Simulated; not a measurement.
As-75 nuclear quadrupole resonance in GaAsO4

Cell: a diffraction structure from the COD, ions relaxed with PBE at fixed cell.

```cif
data_GaAsO4
_symmetry_space_group_name_H-M 'P3_121'
_symmetry_Int_Tables_number 152
_cell_length_a 4.9860
_cell_length_b 4.9860
_cell_length_c 11.3750
_cell_angle_alpha 90.000
_cell_angle_beta 90.000
_cell_angle_gamma 120.000
loop_
_atom_site_label
_atom_site_type_symbol
_atom_site_symmetry_multiplicity
_atom_site_Wyckoff_symbol
_atom_site_fract_x
_atom_site_fract_y
_atom_site_fract_z
Ga Ga 3 a 0.4463 0.0000 0.3333
As As 3 b 0.4446 0.0000 0.8333
O7 O 6 c 0.3918 0.3236 0.3804
O13 O 6 c 0.3900 0.3006 0.8693
```

One atom of each set is listed.

Method: Kohn–Sham DFT, r2SCAN, plane waves and PAW, scalar-relativistic, 500 eV cutoff, Γ-centred 5×5×2 k-points, Fermi–Dirac smearing 0.02 eV.

As-75: I = 3/2, Q = 311.0 mb (year-2017 value). Static lattice, zero field.

(1) Predict the zero-field As-75 lines of each site.

Answers

(1) For I = 3/2 there is one line, ν = (|C_Q|/2)(1 + η²/3)^½.

```json
{"site": "As", "atoms": "3", "V_zz (10²¹ V/m²)": "-0.93", "C_Q (MHz)": "-6.99", "η": "0.09", "line frequencies (MHz)": "3.50"}
```

The largest force is 0.6 eV/Å, so the atoms aren't at the calculated equilibrium and relaxing them would move these values.

The run took 58 s of wall time (58 s of CPU time) and 1.1 GiB at its peak, on 1 thread of Arm Neoverse V2 (aarch64; 8 cores open to the job, memory cap 2.5 GiB, no GPU), a shared host with a load of 0.7 a core.
